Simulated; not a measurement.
LaPt₂: a bulk modulus from differences

The cell was reached from a generator's guess, though it ends in a space group that the part of the Crystallography Open Database at hand lists for this formula.

Method: DFT PBE, scalar-relativistic, plane waves, PAW. Plane waves to 420 eV, an 8×8×8 mesh through Γ for the 6-atom cell and 0.10 eV Gaussian smearing; no spin polarisation.

```cif
data_structure
_symmetry_space_group_name_H-M 'P 1'
_symmetry_Int_Tables_number 1
_cell_length_a 5.5593
_cell_length_b 5.5593
_cell_length_c 5.5593
_cell_angle_alpha 60.000
_cell_angle_beta 60.000
_cell_angle_gamma 60.000
_cell_volume 121.49
loop_
_atom_site_label
_atom_site_type_symbol
_atom_site_fract_x
_atom_site_fract_y
_atom_site_fract_z
_atom_site_occupancy
La1 La 0.00000 0.00000 0.00000 1
La2 La 0.25000 0.25000 0.25000 1
Pt1 Pt 0.62500 0.62500 0.62500 1
Pt2 Pt 0.12500 0.62500 0.62500 1
Pt3 Pt 0.62500 0.62500 0.12500 1
Pt4 Pt 0.62500 0.12500 0.62500 1
```

The cell was set to several volumes, with shape and atoms relaxed at each where symmetry leaves them free. Pressure is positive in compression, and energies count from the lowest row. No row has a gap on its mesh.

```csv
row,V (Å³/atom),P (GPa),ΔE (meV/atom)
1,17.819,25.13,168.5
2,18.426,17.11,88.8
3,19.034,?,?
4,19.641,4.72,8.6
5,20.249,0.00,0.0
6,20.856,-3.94,7.8
7,21.464,-7.23,29.4
8,22.274,-10.77,75.4
```

**Question.** Find B = −V·ΔP/ΔV from rows 4 and 6 and from rows 1 and 2, and from the two its slope B′ and its value B0 at zero pressure.

**Answer.** Rows 4 and 6 give −(19.641 + 20.856)/2 × (-3.94 − (4.72))/(20.856 − 19.641) = 144.3 GPa at a mean pressure of 0.39 GPa. Rows 1 and 2 give −(17.819 + 18.426)/2 × (17.11 − (25.13))/(18.426 − 17.819) = 239.4 GPa at a mean pressure of 21.12 GPa. So B′ = (239.4 − 144.3)/(21.12 − (0.39)) = 4.59 and B0 = 144.3 − 4.59 × (0.39) = 142.5 GPa. A third-order Birch–Murnaghan fit to all the energies gives B0 = 143.9 GPa and B′ = 4.9.

**Question.** Estimate the pressure and energy of row 3.

**Answer.** From row 5, V0 = 20.249 × (1 + (0.00)/142.5) = 20.249 Å³/atom. Murnaghan's form P = (B0/B′)·[(V0/V)^B′ − 1] gives (142.5/4.59) × [(20.249/19.034)^4.59 − 1] = 10.20 GPa; the computed pressure is 10.37 GPa, so the estimate is off by -0.17 GPa. The work of compression from row 4, with the mean of the two pressures, gives ΔE = 8.6 + (10.20 + 4.72)/2 × (19.641 − 19.034)/160.2 × 1000 = 36.9 meV/atom (1 eV/Å³ = 160.2 GPa); the computed value is 37.0 meV/atom.

These runs have no spin–orbit coupling, which can matter for Pt. All volumes keep the k mesh of the relaxed cell. A structure relaxed within its symmetry needn't be a true minimum.

Wall time of the runs with 6 atoms in the input, where recorded: PBE single point (7 runs), 15 to 24 s each; PBE cell relaxation (2 runs), 22 to 53 s each. They ran on one thread of AMD EPYC 7R43 (Zen 3). Launch command: `dft run input.yaml --threads 1 --pin off --max-ram 2560MiB --backend cpu --events-out ev --progress --plain --runs-dir out`. Each time covers all that its run computed. The hosts were shared with other jobs. The program was a development build.
